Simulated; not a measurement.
**Two states of CaVO₂**

```xyz
8
Lattice="2.9208 -0.0084 -0.0141 -1.4676 2.5863 0.0138 -0.0554 0.0308 11.6311" Properties=species:S:1:pos:R:3 pbc="T T T"
V     1.4828    0.8775    2.8727
V    -0.0387    1.7105    8.7579
O     0.0454    1.7710    1.6600
O     1.4522    0.8381    7.4581
O    -0.0496    1.7349    4.1819
O     1.4436    0.8688    9.9246
Ca   -0.0115    0.0288    0.0072
Ca   -0.0316    0.0245    5.8294
```

Single point with r2SCAN, with U_eff = 6.51 eV on V d (all-electron-ortho-atomic projectors). Cutoff 500 eV, PAW datasets, 7×7×2 (shifted by 0, 0, 0.5 steps) k mesh, fermi-dirac filling (width 0.0656 eV).

State A: V1 down, V2 up (collinear spin). State B: V1 up, V2 up (collinear spin).

Problem. Which state is lower, and how do they differ?

Solution. They are level within 1 meV an atom.

```
state  free energy (meV/atom)  largest moment in a small sphere (μB)  net moment (μB/cell)  gap on mesh (eV)  pressure (GPa)  largest force (eV/Å)
    A                     0.0                                   2.24                  0.00              0.90            25.6                  4.35
    B                     0.9                                   2.24                  6.00              0.71            25.7                  4.37
```

Origin: a cell with some sites substituted, so it need not be a known compound. Caveats: an odd or shifted mesh can miss the band edges, so this level's true gap may be smaller; atoms or cell far from equilibrium.

Timing: of two timed runs behind this (inputs of 8 atoms), the shorter took 1.7 min of wall time and the longer 1.9 min, on one thread (processor not recorded). The program was a development build.
